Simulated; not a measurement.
The system is BIr.

```
B Ir
1.0
     2.73593    0.00000    0.00000
     0.00000    2.73593    0.00000
     0.00000    0.00000    2.73593
B Ir
1 1
Direct
  0.50000 0.50000 0.50000
  0.00000 0.00000 0.00000
```

The cell was built by a generator and needn't be a form met in nature.

| Quantity | Value |
| --- | --- |
| Program | unnamed code |
| Task | relaxation of cell and atoms |
| Functional | LDA |
| Potentials or basis | built-in PAW |
| Cutoff | 420 eV (not typed: the program's choice for these potentials) |
| k mesh | 10 × 10 × 10 |
| Occupations | fermi-dirac, width 0.05 eV |
| Spin | no spin polarisation |

At the start: volume 10.24 Å³/atom.

Problem. How do energy, volume and symmetry change on relaxing?

Solution. It ends after 5 steps and the volume is 9.84 Å³/atom (-3.9 %); space group Pm-3m (No. 221, to 0.05 Å).

The path:
```
step  energy change (eV)  largest force (eV/Å)  volume (Å³)
   1              0.0000                0.0000        20.48
   2             -0.0221                0.0000        19.20
   3             -0.0364                0.0000        19.72
   4             -0.0365                0.0000        19.68
   5             -0.0358                0.0000        19.68
```

Final structure:
```cif
data_structure
_symmetry_space_group_name_H-M 'P 1'
_symmetry_Int_Tables_number 1
_cell_length_a 2.7001
_cell_length_b 2.7001
_cell_length_c 2.7001
_cell_angle_alpha 90.000
_cell_angle_beta 90.000
_cell_angle_gamma 90.000
_cell_volume 19.68
loop_
_atom_site_label
_atom_site_type_symbol
_atom_site_fract_x
_atom_site_fract_y
_atom_site_fract_z
_atom_site_occupancy
B1 B 0.50000 0.50000 0.50000 1
Ir1 Ir 0.00000 0.00000 0.00000 1
```

Caveat: the plane-wave basis is chosen anew once the cell has moved, so the energies of steps on either side of that aren't comparable; the PAW data sets come from PBE, with cores solved anew for the run's functional, which leaves a small shift of forces and pressure.

Time and hardware: the LDA cell relaxation behind this (2 atoms in its input) took 2.7 s of wall time on 2 threads of Arm Neoverse V2, with a peak memory of 0.3 GiB. Command: `dft run input.yaml --threads 2 --pin off --max-ram 5632MiB --backend cpu --events-out ev --progress --plain --runs-dir out`. The host was shared, and the program was a development build.
